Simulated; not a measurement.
input.yaml

```yaml
crystal:
  lattice:
    - [2.4642137828, 0.0, 0.0]
    - [0.0, 2.4642137828, 0.0]
    - [0.0, 0.0, 2.4642137828]
  atoms:
    - { symbol: Ru, position: [0.0, 0.0, 0.0] }
hamiltonian:
  xc: lda
  pseudopotentials:
    kind: paw
    paw:
      Ru: "pseudopotentials/Ru.paw"
basis:
  ecutwfc: 420
  fft_grid_basis: typed
kpoints:
  mp_grid: { grid: [14, 14, 14], shift: [0, 0, 0] }
magnetization:
  spin_polarized: false
scf:
  occupations: { method: fermi_dirac, width: 0.1 }
  lower_state_search: "off"
output:
  stress: true
  write_density: true
  write_potential: true
  elf: true
  volumetric_format: npy
```

and its output:

```
Warning: the record states the generating functional pbe (its physics header spells it `PBE`), which answers neither for hamiltonian.xc's functional nor for the lda family's — results may be inconsistent (PPs are generated against a specific XC)
Engine: dft, aarch64-unknown-linux-gnu
Pseudopotentials: kind: paw
Pseudopotential: Ru, paw, valence charge 16, recommended cutoff 420 eV (normal) 
Functional definition: SPW92
  exchange = slater_x
  correlation = pw_c
Crystal: 1 atoms, lattice volume = 14.964 Å³
Basis set: ecut = 420 eV, 257 PW (Γ)
Bands: 12, of which v1, the nominal top of the filled ones, is band 8 counted from 1 (7 counted from 0)
Symmetry: 48 space group operations
Space group: Pm-3m (ITA 221), of the structure as read, at distance tolerance 2.5e-5 Å
k-points: 120 of 2744
Non-local potential: Ru, projectors of the file, l = 0: 3, l = 1: 2, l = 2: 2, l = 3: 1
PAW form: soft (Blöchl's): semilocal exchange-correlation on the pseudo side does not see the compensation charge
PAW frozen core: Ru, regenerated for the run's functional, and the local potential with it (the file was generated under x = pbe(κ = 0.804, μ = 0.2195149727645171), c = pbe(β = 0.06672455060314922))
PAW one-centre angular grid: Ru, 590 points (default); XC on 64 Gauss nodes
Initial density: superposition of atomic densities (neutral atoms: chi_scale 0, normalization atom), corrected by the library's trained network
Initial wavefunctions: pseudopotential atomic-orbital guess
Functional: x = slater, c = lda
SCF iter   1: F=—  HF=-5757.091524 eV  |F-HF|=—  |Δ(HF+E_count)|=         —  Δρ=1.24e-2  dr2=1.13e-2  ethr=1.77e-3  ⟨swp⟩=5.0  Hψ=8128  notcnv=0
SCF iter   2: F=—  HF=-5757.088133 eV  |F-HF|=—  |Δ(HF+E_count)|=   3.39e-3  Δρ=5.52e-3  dr2=1.71e-3  ethr=7.06e-5  ⟨swp⟩=1.4  Hψ=2694  notcnv=0
SCF iter   3: F=—  HF=-5757.087818 eV  |F-HF|=—  |Δ(HF+E_count)|=   3.14e-4  Δρ=7.23e-4  dr2=2.14e-5  ethr=1.07e-5  ⟨swp⟩=2.4  Hψ=2226  notcnv=0
SCF iter   4: F=—  HF=-5757.087852 eV  |F-HF|=—  |Δ(HF+E_count)|=   3.36e-5  Δρ=1.40e-4  dr2=2.46e-6  ethr=1.34e-7  ⟨swp⟩=2.0  Hψ=2392  notcnv=0
iter 5 did not close the SCF: its close was put off for the readings that it lacked (scf_convergence_deferred on its scf_iter line)
SCF iter   5: F=-5757.087851 eV  HF=-5757.087851 eV  |F-HF|=6.36e-9  |Δ(HF+E_count)|=   5.25e-7  Δρ=1.09e-5  dr2=9.80e-9  ethr=1.54e-8  ⟨swp⟩=2.8  Hψ=2362  notcnv=0
SCF iter   6: F=-5757.087851 eV  HF=-5757.087851 eV  |F-HF|=1.36e-11  |Δ(HF+E_count)|=   2.70e-9  Δρ=9.93e-7  dr2=6.18e-11  ethr=6.12e-11  ⟨swp⟩=4.4  Hψ=7247  notcnv=0
SCF 1 converged in 6 iterations: F = -5757.087851 eV  dr2 = 6.18e-11
SCF converged after 6 iterations
Free energy (F): -5757.087851 eV
Harris-Foulkes:  -5757.087851 eV  (|F-HF|=1.36e-11)
Internal energy: -5757.039127 eV  (E = F + TS)
E sigma→0 (E₀):  -5757.063489 eV
Entropy (-TS):   -0.048724 eV (-48.724 meV/atom)
Fermi energy:    20.801882 eV
--- Per-component energies (eV) ---
  E_band       = -94.648783
  E_kinetic    = 517.022280
  E_local      = -1445.946865  (includes V_loc(G=0)·N_el)
  E_nonlocal   = 351.145229
  E_hartree    = 474.079229
  E_xc         = -189.141215
  E_vxc        = -238.391535  (∫ρ·V_xc dr)
  E_paw        = -3342.559733  (= ΣΔE_a)
  E_vpaw       = -226.636027  (= ΣTr[D̂ρ^β])
  E_aug_tail   = -0.000211  (compensation charges beyond the density's cutoff)
  E_ewald      = -2122.209525
  E_core_change = 0.571685  (= ΣΔE_core)
  E_smearing   = -0.048724  (= −TS)
  E_closure    = 0.000000  (closes the sum)
  Σ components = -5757.087851   (vs F -5757.087851, Δ=0.00e0)
--- Stress (GPa, compression-positive) ---
        0.207441      -0.000000       0.000000
       -0.000000       0.207441       0.000000
        0.000000       0.000000       0.207441
  P = ⅓ Tr σ = 0.2074 GPa (2.074 kbar)
--- Band table (eV; the first three rows and the last of 120) ---
  k-point 0: bands = ["-52.1443", "-21.5095", "-21.5095", "-21.5095", "13.2892", "15.0468", "15.0468", "22.5985", "22.5985", "22.5985", "37.6692", "37.6692"]
  k-point 1: bands = ["-52.1362", "-21.5754", "-21.5040", "-21.5040", "13.4523", "15.0837", "15.2214", "22.4173", "22.4173", "22.6123", "36.7518", "37.9728"]
  k-point 2: bands = ["-52.1135", "-21.7577", "-21.4883", "-21.4883", "13.8756", "15.1889", "15.7723", "21.9398", "21.9398", "22.6510", "34.8527", "38.8083"]
  k-point 119: bands = ["-51.6629", "-22.4391", "-22.4391", "-22.4391", "15.6801", "15.6801", "15.6801", "24.8802", "24.8802", "29.8319", "33.9357", "33.9357"]
```

Launched by

```sh
dft run input.yaml --threads 2 --pin off --max-ram 5120MiB --backend cpu --events-out ev --progress --plain --runs-dir out
```

On 2 threads of Arm Neoverse V2 (shared host) this took about 1 s of wall time and 1.6 s of CPU time.
